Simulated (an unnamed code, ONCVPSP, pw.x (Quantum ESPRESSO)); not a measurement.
# Equation-of-state test of one ONCV potential (silicon (Si))

silicon (Si), optimised norm-conserving Vanderbilt (ONCV), made with ONCVPSP 4.0.1 (PBE, scalar-relativistic). Core [Ne], reference 3s2 3p2. Waves: 3s: rc 1.75 bohr, ncon 4, nbas 7, qcut 4.6 1/bohr, 2 projectors, debl 2.4 Ha; 3p: rc 2.20 bohr, ncon 4, nbas 7, qcut 3.8 1/bohr, 2 projectors, debl 4 Ha; d scattering state at 0.27 Ha: rc 2.35 bohr, ncon 4, nbas 7, qcut 4.3 1/bohr, 1 projector. Local part: polynomial inside 1.65 bohr (lpopt 2, dvloc0 3 Ha). Core correction: Teter function, fcfact 2.75, rcfact 1.7.

Crystal test: fcc Si in pw.x 7.5, no spin, 15³ k-points, Fermi–Dirac smearing 0.01 Ry, cutoffs 50/200 Ry. The reference is all-electron LAPW (unnamed code) with the same functional, mesh and smearing; V0 and B0 come from Birch–Murnaghan fits to the pressures at five volumes. Errors are pseudo minus all-electron; Δ is the rms difference of the E(V) curves that follow from these fits, minima aligned, over ±6 % about the mean V0. Mesh and smearing are coarse, so the numbers serve the comparison and aren't converged zero-temperature values; the lattice is a test structure that the element need not adopt.

All-electron: a0 = 3.869 Å (V0 = 14.48 Å³/atom), B0 = 82.7 GPa.

**Question.** How far does the potential miss the all-electron equation of state?

**Answer.** mean pressure error (GPa): -1.12; a0 (Å): 3.852; a0 error (%): -0.45; B0 error (%): +1.9; Δ (meV/atom): 3.5.

```tsv
V (Å³/atom)	P all-electron (GPa)	P pseudo (GPa)
13.704	5.12	3.84
14.064	2.56	1.36
14.425	0.32	-0.80
14.786	-1.65	-2.69
15.146	-3.38	-4.35
```

**Question.** At the middle volume, how do free energy and pressure move when the wave cutoff is lowered (ecutrho kept at four times it)?

**Answer.**

```tsv
cutoff (Ry)	shift of F (meV/atom)	shift of P (GPa)
22	+5.0	-0.09
30	+2.5	+0.02
40	+1.1	+0.05
```

The run at the middle volume (120 k-points, 6 iterations) took about 12 s on one core of a shared host (Intel(R) Xeon(R) Processor @ 2.60GHz, 24 threads, 31 GiB, load 14).
